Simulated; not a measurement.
The cell is Ba2TeSe as one 4-atom ordering (R-3m) on the rocksalt lattice; cell and atoms were relaxed with r2SCAN. The symmetry is R-3m (No. 166, trigonal); conventional cell a = 4.840 Å, c = 23.795 Å, 40.23 Å³ an atom. Se has 6 Ba at 3.36 Å; Te has 6 Ba at 3.49 Å; Ba has 3 Se at 3.36 Å and 3 Te at 3.49 Å.

```xyz
4
Lattice="2.4201 1.3973 7.9317 -2.4201 1.3973 7.9317 0.0000 -2.7945 7.9317" Properties=species:S:1:pos:R:3 pbc="T T T"
Se    2.4201    1.3973    7.9317
Te    0.0000    0.0000   11.8975
Ba    0.0000    0.0000    6.0648
Ba    0.0000    0.0000   17.7303
```

4 runs of a PAW code on this cell differ in the functional (and in the settings that go with it). Levels are in eV from each run's valence top; v1 is the last filled band, c1 the first empty one.

Run A, mean stress -0.2 GPa (compression positive):

| point | v5 | v3 | v1 | c1 | c2 | c3 |
| --- | --- | --- | --- | --- | --- | --- |
| Γ | -1.34 | -0.16 | 0.00 | 3.58 | 4.03 | 4.03 |
| T | -1.36 | -1.14 | -0.36 | 4.03 | 4.20 | 4.68 |
| H₂ | -1.67 | -1.02 | -0.91 | 3.98 | 4.24 | 5.26 |

Run B, mean stress -0.2 GPa (compression positive):

| point | v5 | v3 | v1 | c1 | c2 | c3 |
| --- | --- | --- | --- | --- | --- | --- |
| Γ | -1.39 | -0.15 | 0.00 | 4.21 | 4.73 | 4.73 |
| T | -1.40 | -1.18 | -0.37 | 4.71 | 4.87 | 5.38 |
| H₂ | -1.73 | -1.06 | -0.94 | 4.67 | 4.93 | 5.96 |

Run C, mean stress 0.0 GPa (compression positive):

| point | v5 | v3 | v1 | c1 | c2 | c3 |
| --- | --- | --- | --- | --- | --- | --- |
| Γ | -1.23 | -0.14 | 0.00 | 3.38 | 3.59 | 3.59 |
| T | -1.26 | -1.04 | -0.34 | 3.63 | 3.81 | 4.21 |
| H₂ | -1.52 | -0.93 | -0.85 | 3.55 | 3.82 | 4.77 |

Run D, mean stress +0.1 GPa (compression positive):

| point | v5 | v3 | v1 | c1 | c2 | c3 |
| --- | --- | --- | --- | --- | --- | --- |
| Γ | -1.22 | -0.13 | 0.00 | 2.77 | 3.18 | 3.18 |
| T | -1.30 | -1.02 | -0.36 | 3.22 | 3.36 | 3.77 |
| H₂ | -1.52 | -0.92 | -0.84 | 3.16 | 3.40 | 4.33 |

Question: Match the runs to PBE, r2SCAN, HSE06, PBE0.

Answer: A is HSE06, B is PBE0, C is r2SCAN, D is PBE. In order of the gap: PBE 1.70, r2SCAN 2.05, HSE06 2.43, PBE0 3.09 eV.

(Calculated; spin-unpolarised; the phase may be known or hypothetical.)

No spin-orbit coupling is included; it can move band edges with weight on the heavy atoms by tenths of an eV.

The program warns that its thresholds are loose for a hybrid's stress.

Wall-clock times with 4 atoms in the input: PBE band structure, 16 s; r2SCAN single point, 20 s; PBE relaxation, 41 s; r2SCAN relaxation, 62 s; PBE0 single point, 6.1 min; HSE06 single point, 7.5 min. They ran on 2 threads (processor not recorded). This isn't a like-for-like benchmark. The program was a development build.
